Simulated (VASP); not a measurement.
Wanted: the native input for a VASP 6.6.1 run.

```yaml
Task: band structure
Functional: r2SCAN
Potentials_or_basis: VASP PAW PBE potentials, release 64 (In_d, Ga_d, N)
Cutoff: 520 eV
k_mesh: 11 × 11 × 6
Occupations: gaussian, width 0.02 eV
Spin: no spin polarisation
Further_INCAR_settings: ALGO = Normal; EDIFF = 1e-06
```

The structure of InGaN2 lies in POSCAR:

```
InGaN2                                  
1.0
    3.3647743928     -0.0000000000     -0.0000000000
   -1.6823871914      2.9139801041      0.0000000000
   -0.0000000000      0.0000000000      5.5102355912
  In              Ga              N             
     1     1     2
Direct
     0.6666666699999979    0.3333333300000021    0.5000632194590123
     0.3333333300000021    0.6666666699999979    0.0025470139253090
     0.6666666699999979    0.3333333300000021    0.8953655715072738
     0.3333333300000021    0.6666666699999979    0.3520241951084049
```

The cell comes from a database or a generator and needn't be the stable form of this composition.

The input as run:

INCAR

```
PREC = Accurate
ENCUT = 520
EDIFF = 1E-6
ISMEAR = 0
SIGMA = 0.02
LREAL = False
LASPH = True
NELM = 60
ALGO = Normal
ISIF = 2
LWAVE = False
LCHARG = False
METAGGA = R2SCAN
LMIXTAU = True
```

KPOINTS

```
regular mesh
0
Gamma
  11 11 6
```

KPOINTS_OPT

```
path GMKGALHA,LM,KH
15
line-mode
reciprocal
 0.0000000000  0.0000000000  0.0000000000  G
 0.5000000000  0.0000000000  0.0000000000  M

 0.5000000000  0.0000000000  0.0000000000  M
 0.3333333333  0.3333333333  0.0000000000  K

 0.3333333333  0.3333333333  0.0000000000  K
 0.0000000000  0.0000000000  0.0000000000  G

 0.0000000000  0.0000000000  0.0000000000  G
 0.0000000000  0.0000000000  0.5000000000  A

 0.0000000000  0.0000000000  0.5000000000  A
 0.5000000000  0.0000000000  0.5000000000  L

 0.5000000000  0.0000000000  0.5000000000  L
 0.3333333333  0.3333333333  0.5000000000  H

 0.3333333333  0.3333333333  0.5000000000  H
 0.0000000000  0.0000000000  0.5000000000  A

 0.5000000000  0.0000000000  0.5000000000  L
 0.5000000000  0.0000000000  0.0000000000  M

 0.3333333333  0.3333333333  0.0000000000  K
 0.3333333333  0.3333333333  0.5000000000  H
```

Potentials or basis: VASP PAW PBE potentials, release 64 (In_d, Ga_d, N).

The run is started by

```bash
$ cat potpaw_PBE.64/In_d/POTCAR potpaw_PBE.64/Ga_d/POTCAR potpaw_PBE.64/N/POTCAR > POTCAR
$ mpirun -np 1 vasp_std > vasp.out
```

It gave:

```yaml
Pressure: 0.0 GPa
Largest_force: 0.010 eV/Å
Band_gap_on_the_k_mesh: 0.66 eV, direct
Band_gap_along_the_path: 0.66 eV, direct
```

Caveat: the PAW data sets were made with another functional, which shifts forces and pressure a little; spin-orbit coupling is left out, which moves the levels of the heavy elements.

It took 6.1 min on 1 thread of Intel(R) Xeon(R) 6975P-C (Granite Rapids), with other jobs on the host, peak memory 0.29 GiB.
